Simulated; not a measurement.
# (110) slab of zincblende AlAs, 18.1 Å thick as cut, bare faces

PAW, plane waves, no spin–orbit coupling unless named; atoms relaxed with PBEsol, the curve by HSE06. The curve holds the local part of the PAW potentials, so its shape inside matter depends on the files.

```
CELL_PARAMETERS angstrom
2.83705 -2.83705 0.00000
0.00000 0.00000 5.67410
-21.95911 -21.95911 0.00000
ATOMIC_POSITIONS crystal
Al 0.99783 0.01521 0.72910
Al 0.99758 0.00856 0.46785
Al 0.99755 0.93215 0.22539
Al 0.99781 0.00989 0.59729
Al 0.99763 0.00945 0.33911
Al 0.49764 0.50950 0.66049
Al 0.49770 0.50988 0.40232
Al 0.49780 0.43223 0.77422
Al 0.49773 0.50855 0.53175
Al 0.49761 0.51512 0.27052
As 0.99767 0.25663 0.66233
As 0.99769 0.25966 0.40344
As 0.99780 0.22987 0.79794
As 0.99772 0.25872 0.53242
As 0.99762 0.26415 0.27446
As 0.49779 0.75967 0.59617
As 0.49763 0.75660 0.33728
As 0.49781 0.76422 0.72514
As 0.49760 0.75871 0.46718
As 0.49757 0.72978 0.20168
```

Planar mean of the electrostatic potential energy along the normal, from the vacuum level:

```
z (Å)  v (eV)
 0.00    0.00
 0.29    0.00
 0.72    0.00
 1.01    0.00
 1.29    0.00
 1.73    0.00
 2.01    0.00
 2.30    0.00
 2.73    0.00
 3.02    0.00
 3.31   -0.01
 3.74   -0.02
 4.03   -0.04
 4.31   -0.10
 4.74   -0.34
 5.03   -0.76
 5.32   -1.75
 5.75   -3.96
 6.04   -4.58
 6.33   -5.67
 6.76   -7.13
 7.04   -6.72
 7.33   -6.29
 7.76   -7.87
 8.05   -8.25
 8.34   -7.61
 8.77   -7.27
 9.06   -6.80
 9.35   -5.25
 9.78   -6.07
10.06   -7.10
10.35   -6.96
10.78   -7.24
11.07   -7.01
11.36   -5.42
11.79   -6.23
12.08   -7.30
12.36   -7.08
12.80   -7.17
13.08   -6.93
13.37   -5.41
13.80   -6.23
14.09   -7.23
14.38   -7.03
14.81   -7.24
15.10   -6.97
15.53   -5.02
15.81   -6.31
16.10   -7.29
16.53   -6.97
16.82   -7.19
17.11   -6.89
17.54   -5.01
17.83   -6.31
18.12   -7.22
18.55   -6.98
18.83   -7.27
19.12   -6.93
19.55   -5.00
19.84   -6.35
20.13   -7.31
20.56   -6.93
20.85   -7.09
21.13   -6.73
21.57   -4.87
21.85   -6.13
22.14   -7.21
22.57   -7.36
22.86   -8.00
23.15   -8.24
23.58   -6.56
23.87   -6.38
24.15   -7.08
24.59   -6.28
24.87   -4.98
25.16   -4.27
25.59   -2.51
25.88   -1.10
26.17   -0.49
26.60   -0.15
26.89   -0.06
27.17   -0.03
27.60   -0.01
27.89    0.00
28.18    0.00
28.61    0.00
28.90    0.00
29.19    0.00
29.62    0.00
29.90    0.00
30.19    0.00
30.62    0.00
30.91    0.00
```

Problem. How far below the vacuum level do the top filled and the lowest empty level lie, by each functional?

Solution. PBEsol: 5.35 and 4.45 eV (gap 0.90 eV, a 6×4×1 mesh); HSE06: 5.83 and 4.23 eV (gap 1.60 eV, a 4×3×1 mesh). Either level can be a surface state and not a band edge of the crystal.

Wall times: PBEsol single point (2 atoms), 2.3 s; PBEsol relaxation (20 atoms), 10 s; HSE06 single point (2 runs, 2 to 20 atoms), 23 to 64 s each. They ran on one NVIDIA GB300 GPU, with 8 threads of Arm Neoverse V2. The times give a sense of scale, and aren't a controlled comparison. The hosts were shared, so the times are rough. The program was a development build.
